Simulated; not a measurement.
This TlCl structure is the end of a relaxation. The cell was found from a structure generator's guess, not taken from experiment.

Theory: DFT PBE, scalar-relativistic, plane waves, PAW. Cutoff 420 eV, Γ-centred mesh, Gaussian smearing, no spin polarisation.

```
Tl Cl
1.0
     2.10991   -7.86930    0.00000
     2.10991    7.86930    0.00000
     0.00000    0.00000    7.82235
Tl Cl
4 4
Direct
  0.12042 0.87958 0.49212
  0.87958 0.12042 0.50788
  0.12042 0.87958 0.00788
  0.87958 0.12042 0.99212
  0.46293 0.53707 0.25000
  0.53707 0.46293 0.75000
  0.26781 0.73219 0.75000
  0.73219 0.26781 0.25000
```

Formation energies are uncorrected and refer to the elements' standard structures at the same level (Cl₂ as a molecule).

(1) Find its symmetry and describe it.

(2) How far does it lie from the elements in energy?

(3) Is it a metal?

(4) From what recipe could a structure generator have reached it?

Answers

(1) Cmcm (No. 63). Conventional cell: a = 4.220 Å, b = 15.739 Å, c = 7.822 Å. Tl has 5 Cl at 3.07–3.34 Å and 2 Cl at 3.77 Å; Cl on its first site is surrounded by 4 Tl at 3.20 Å; Cl on its second site is surrounded by 2 Tl at 3.07 Å and 4 Tl at 3.34 Å.

(2) −1.020 eV/atom.

(3) No, the gap on the 8×8×4 mesh is 2.33 eV.

(4) One such recipe: species swapped into a database cell of LaGe (Cmcm, No. 63). Other recipes can lead to the same cell.

The last run used an 8×8×4 mesh (in the run's order of axes) for its 8-atom cell and Gaussian smearing of 0.02 eV. No dispersion correction is applied, so the spacing and binding between layers, chains or molecules are poorly described. These runs have no spin–orbit coupling, which can matter for Tl. Kohn–Sham gaps at this level usually fall short of measured ones. The missing spin–orbit coupling can work the other way here. A structure relaxed within its symmetry needn't be a true minimum. Another cell of the same search, in Fm-3m, lies 34 meV/atom lower, so this cell isn't the stable form at this level.

Cost: 3 of the runs behind this (PBE cell relaxation; inputs of 2 to 8 atoms) took 7.1 s to 3.9 min of wall time each, on one thread of Intel Xeon Platinum 8259CL (Skylake/Cascade Lake). Launch command: `dft run input.yaml --threads 1 --pin off --max-ram 2560MiB --backend cpu --events-out ev --progress --plain --runs-dir out`. The hosts were shared with other jobs. The program was a development build.
